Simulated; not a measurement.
All numbers below come from DFT PBE, scalar-relativistic, plane waves, PAW. Settings: cutoff 420 eV, Γ-centred meshes spaced at most about 0.3 Å⁻¹, and about 0.25 Å⁻¹ or finer for metals (2π included), Gaussian smearing. No spin polarisation.

These are static total energies at zero pressure.

Compare these two cells of Sn4Ge3Te, each relaxed at this level.

A.

```
CELL_PARAMETERS angstrom
-3.20969 3.20969 6.54896
3.20969 -3.20969 6.54896
3.20969 3.20969 -6.54896
ATOMIC_POSITIONS crystal
Sn 0.13668 0.13668 0.54436
Sn 0.59233 0.59233 0.45564
Sn 0.86332 0.40767 0.00000
Sn 0.40767 0.86332 0.00000
Ge 0.50000 0.50000 0.00000
Ge 0.25000 0.75000 0.50000
Ge 0.75000 0.25000 0.50000
Te 0.00000 0.00000 0.00000
```

B.

```
CELL_PARAMETERS angstrom
6.46298 0.00000 0.00000
0.00000 6.46298 0.00000
0.00000 0.00000 6.46298
ATOMIC_POSITIONS crystal
Sn 0.26958 0.26958 0.26958
Sn 0.73042 0.73042 0.26958
Sn 0.26958 0.73042 0.73042
Sn 0.73042 0.26958 0.73042
Ge 0.00000 0.50000 0.50000
Ge 0.50000 0.00000 0.50000
Ge 0.50000 0.50000 0.00000
Te 0.00000 0.00000 0.00000
```

Question: Which would you expect to be lower, and how large is the difference?

Answer: B is lower, by 15 meV/atom. A has space group I-42m (No. 121), 33.7 Å³/atom and no gap on its mesh; B has space group P-43m (No. 215), 33.7 Å³/atom and no gap. Even the lower one lies +0.10 eV/atom against the reference forms of the elements (uncorrected), so neither is stable at this level. In A, Sn has 3 Ge at 2.73 Å and 1 Te at 3.04 Å; Ge on a site of symmetry -42m has 4 Sn at 2.73 Å; Te is surrounded by 4 Sn at 3.04 Å; 1 more site not described. In B, Sn has 3 Ge at 2.73 Å and 1 Te at 3.02 Å; Ge is surrounded by 4 Sn at 2.73 Å; Te is surrounded by 4 Sn at 3.02 Å. Both come from invented guesses. The lowest form computed isn't among them: it has space group Cmmm (No. 65), 26.1 Å³/atom and lies 6 meV/atom below the best shown.

For metals, differences of a few meV/atom aren't resolved. These runs have no spin–orbit coupling, which can matter for Te. Cells relaxed within their symmetry can be saddle points. Some structure types and database cells were kept out of the candidates from the start, so a known form may be missing.
